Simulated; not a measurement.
The guess for Zn₄O was made by a generator: species swapped into a database cell of VF4 (C2/m, No. 12), with O on the V sites and Zn on the F sites. Its size is a rough estimate.

```
Zn O
1.0
     2.94500   -3.92139    0.00000
     2.94500    3.92139    0.00000
    -0.03233    0.00000    3.14373
Zn O
4 1
Direct
  0.76871 0.23129 0.00000
  0.21554 0.21554 0.50453
  0.78446 0.78446 0.49547
  0.23129 0.76871 0.00000
  0.00000 0.00000 0.00000
```

All numbers below come from an electronic-structure code, DFT PBE, scalar-relativistic, plane waves, PAW. Cutoff 420 eV, Gaussian smearing, Γ-centred meshes. Cell and atoms relax first on a coarse mesh, the cell is then made exact in the group found at 0.06 to 0.08 Å, and last on a converged mesh; the steps can't lower the symmetry of their start. No spin polarisation.

A guess keeps its type if space group and coordination stay and the shape of the cell changes little (axis ratios within about 15 %, angles within 6°); the volume may change.

Question: Does this structure survive the relaxation?

Answer: It doesn't keep its type. The symmetry goes from C2/m (No. 12) to Cmmm (No. 65). The volume per atom shrinks by 2.6 %, from 14.5 to 14.1 Å³. The shortest distance goes from 1.81 Å (Zn–O) to 2.17 Å (Zn–O). Counting neighbours within 15 % of an atom's shortest distance, the start has O 6, Zn 1/2 and the end O 6, Zn 1/2. In detail, at the end Zn on a site of symmetry m2m has 1 O at 2.17 Å, 7 Zn at 2.70–2.88 Å and 4 Zn at 3.07 Å; Zn on a site of symmetry 2mm has 2 O at 2.18 Å, 4 Zn at 2.70 Å, 2 Zn at 2.88 Å and 4 Zn at 3.07 Å; around O lie 6 Zn at 2.17–2.18 Å.

```cif
data_structure
_symmetry_space_group_name_H-M 'Cmmm'
_symmetry_Int_Tables_number 65
_cell_length_a 6.8915
_cell_length_b 7.1170
_cell_length_c 2.8826
_cell_angle_alpha 90.000
_cell_angle_beta 90.000
_cell_angle_gamma 90.000
_cell_volume 141.39
loop_
_atom_site_label
_atom_site_type_symbol
_atom_site_symmetry_multiplicity
_atom_site_Wyckoff_symbol
_atom_site_fract_x
_atom_site_fract_y
_atom_site_fract_z
_atom_site_occupancy
Zn1 Zn 4 i 0.50000 0.80487 0.00000 1
Zn2 Zn 4 h 0.23694 0.00000 0.50000 1
O1 O 2 a 0.00000 0.00000 0.00000 1
```

The last run used an 8×8×10 mesh (in the run's order of axes) for its 5-atom cell and Gaussian smearing of 0.10 eV. A structure relaxed within its symmetry needn't be a true minimum. Another cell of the same search, in P3m1, lies 134 meV/atom lower, so this cell isn't the stable form at this level.

In counts of neighbours, a slash parts the counts of unlike sites.

Wall time of the runs with 5 atoms in the input, where recorded: PBE single point (2 runs), 9.7 s each; PBE cell relaxation (3 runs), 21 s to 5.2 min each. They ran on one thread of Intel Xeon 6975P-C (Granite Rapids). Launch command: `dft run input.yaml --threads 1 --pin off --max-ram 2560MiB --backend cpu --events-out ev --progress --plain --runs-dir out`. This isn't a like-for-like benchmark. The hosts were shared, and the program was a development build.
